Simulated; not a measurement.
Method: DFT PBE+D3(BJ), scalar-relativistic, plane waves, PAW. Settings of the last relaxation (8-atom cell): 420 eV, 8×6×1 k points, Gaussian smearing of 0.02 eV, no spin polarisation.

The zero of energy is the elements' standard structures at the same level (N₂ as a molecule); no fitted shifts are applied.

Problem. Suggest a trial structure for a two-dimensional wide-gap insulator with formula AlN, with a gap near 3.2 eV, a formation energy near −0.86 eV/atom and about 2.1 Å² per atom, in a cell of 8 atoms. Its symmetry should be cm2e (No. 36).

Solution. AlN, layer group cm2e (No. 36). Only a and b repeat, and vacuum parts the sheet from its images along c. Al at height 0.09 Å has 3 N at 1.84–1.86 Å; N at height 0.00 Å has 3 Al at 1.84–1.86 Å.

```xyz
8
Lattice="3.4337 0.0000 0.0000 0.0000 5.0091 0.0000 0.0000 0.0000 36.6085" Properties=species:S:1:pos:R:3 pbc="T T F"
Al    1.7168    4.0207    9.4630
Al    0.0000    1.5161    9.4630
Al    0.0000    4.0207   11.5370
Al    1.7168    1.5161   11.5370
N     1.7168    0.8705    9.3709
N     0.0000    3.3750    9.3709
N     0.0000    0.8705   11.6291
N     1.7168    3.3750   11.6291
```

* Area per atom: 2.15 Å²
* Thickness between the outermost nuclei: 2.26 Å
* Formation energy: −0.864 eV/atom
* Gap on the 8×6×1 mesh of the 8-atom cell: 3.16 eV

The cell was found from a structure generator's guess, not taken from experiment. The answer needn't be unique; the calculation gave this one.

Kohn–Sham gaps at this level usually fall short of measured ones. Symmetry constrained the relaxation, so the result can be a saddle point.

Wall times with 8 atoms in the input, where recorded: PBE+D3(BJ) single point, 31 s; PBE+D3(BJ) cell relaxation (2 runs), 7.2 to 15 min each. They ran on one thread of Intel Xeon at 2.5 GHz (Skylake/Cascade Lake). Launch command: `dft run input.yaml --threads 1 --pin off --max-ram 2560MiB --backend cpu --events-out ev --progress --plain --runs-dir out`. The times give a sense of scale, and aren't a controlled comparison. The hosts were shared with other jobs. The program was a development build.
